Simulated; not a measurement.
**Strain and the gap of BP (wurtzite)**

BP in the wurtzite structure, relaxed with r2SCAN in a plane-wave code. Space group P6_3mc (No. 186), hexagonal; a = 3.191 Å, c = 5.295 Å in the conventional setting, 11.67 Å³ an atom. Around B lie 4 P at 1.96–1.98 Å; around P lie 4 B at 1.96–1.98 Å.

The axes x, y and z are those of this cell:
```xyz
4
Lattice="3.1908 0.0000 0.0000 -1.5954 2.7633 0.0000 0.0000 0.0000 5.2954" Properties=species:S:1:pos:R:3 pbc="T T T"
B     0.0000    1.8422    0.0023
B     1.5954    0.9211    2.6500
P     0.0000    1.8422    1.9835
P     1.5954    0.9211    4.6312
```

Unstrained: The PBE gap is indirect, 1.038 eV (Γ to K), below the direct gap of 2.745 eV at Γ. r2SCAN gives an indirect gap of 1.192 eV, from Γ to K; the least direct gap is 2.902 eV at Γ. HSE06 gives an indirect gap of 1.701 eV, from Γ to K; the least direct gap is 3.625 eV at Γ. Meshes: PBE 12×12×6, r2SCAN 12×12×6, HSE06 6×6×4. Strains are changes of length per length, and xy shears are angles. After each strain the atoms were relaxed again with r2SCAN within the symmetry that the strain leaves, so tilts or polar shifts that break it weren't tested; points keep the names that they have in the unstrained zone. Values at 0 K without nuclear motion; spin polarisation is off, and the phase may be a hypothetical one.

Changes of the least gap in eV (an overlap counts as a negative gap):
```json
{"strain": "xy shear, engineering strain (angle) +0.5 %", "volume change (%)": "0.0", "space group": "P2_1", "PBE": "-0.022", "r2SCAN": "-0.023", "HSE06": "-0.022", "energy rise, r2SCAN (meV/atom)": "0.2"}
{"strain": "epitaxial +5.0 % in the xy plane, free normal strain -0.30 %", "volume change (%)": "+9.9", "space group": "P6_3mc", "PBE": "-0.035", "r2SCAN": "-0.034", "HSE06": "-0.001", "energy rise, r2SCAN (meV/atom)": "78.3"}
{"strain": "uniaxial +5.0 % along x", "volume change (%)": "+5.0", "space group": "Cmc2_1", "PBE": "-0.598", "r2SCAN": "-0.623", "HSE06": "-0.577", "energy rise, r2SCAN (meV/atom)": "35.2"}
{"strain": "isotropic -1.0 % on every length", "volume change (%)": "-3.0", "space group": "P6_3mc", "PBE": "-0.141", "r2SCAN": "-0.141", "HSE06": "-0.148", "energy rise, r2SCAN (meV/atom)": "5.7"}
```

Xy shear, engineering strain (angle) +0.5 %. HSE06: the gap goes from 1.701 to 1.679 eV (-0.022 eV); with r2SCAN the top three valence levels at Γ, grouped 2+1 from the top over 468 meV, become 1+1+1 over 490 meV. Stress change with r2SCAN, compression positive: xx 0.00, yy +0.01, zz -0.01, xy -0.93 GPa.

Epitaxial +5.0 % in the xy plane, free normal strain -0.30 %. HSE06: the gap goes from 1.701 to 1.700 eV (-0.001 eV); the edges move from Γ → K to Γ → M; with r2SCAN the top three valence levels at Γ, grouped 2+1 from the top over 468 meV, become 2+1 over 238 meV. Stress change with r2SCAN, compression positive: xx -19.30, yy -19.30, zz -0.02 GPa.

Uniaxial +5.0 % along x, other directions held. HSE06: the gap goes from 1.701 to 1.124 eV (-0.577 eV); the edges move from Γ → K to Γ → M [(0, 1/2, 0)]; the M points, equivalent before, split by 825 meV, and the conduction bottom lies at those like (0, 1/2, 0); with r2SCAN the top three valence levels at Γ, grouped 2+1 from the top over 468 meV, become 1+1+1 over 480 meV. Stress change with r2SCAN, compression positive: xx -18.36, yy -2.53, zz -0.86 GPa.

Isotropic -1.0 % on every length. HSE06: the gap goes from 1.701 to 1.553 eV (-0.148 eV); with r2SCAN the top three valence levels at Γ, grouped 2+1 from the top over 468 meV, become 2+1 over 500 meV. Stress change with r2SCAN, compression positive: xx +5.37, yy +5.37, zz +5.52 GPa. For HSE06, dE_g/d ln V = 4.9 eV over this step.

The meshes of the hybrids are coarse, so their gaps aren't converged to the digits shown.

The splittings at Γ are without spin-orbit coupling, which regroups them where it is of like size or larger.

Wall-clock times with 4 atoms in the input: PBE single point (5 runs), 3.1 to 13 s each; r2SCAN single point (5 runs), 6.2 to 31 s each; HSE06 single point (5 runs), 35 to 61 s each. They ran on 2 threads (processor not recorded). Launch command: `dft run input.yaml --threads 2 --pin off --max-ram 2211MiB --backend cpu --events-out ev --progress --plain --runs-dir out`. This isn't a like-for-like benchmark. The program was a development build.
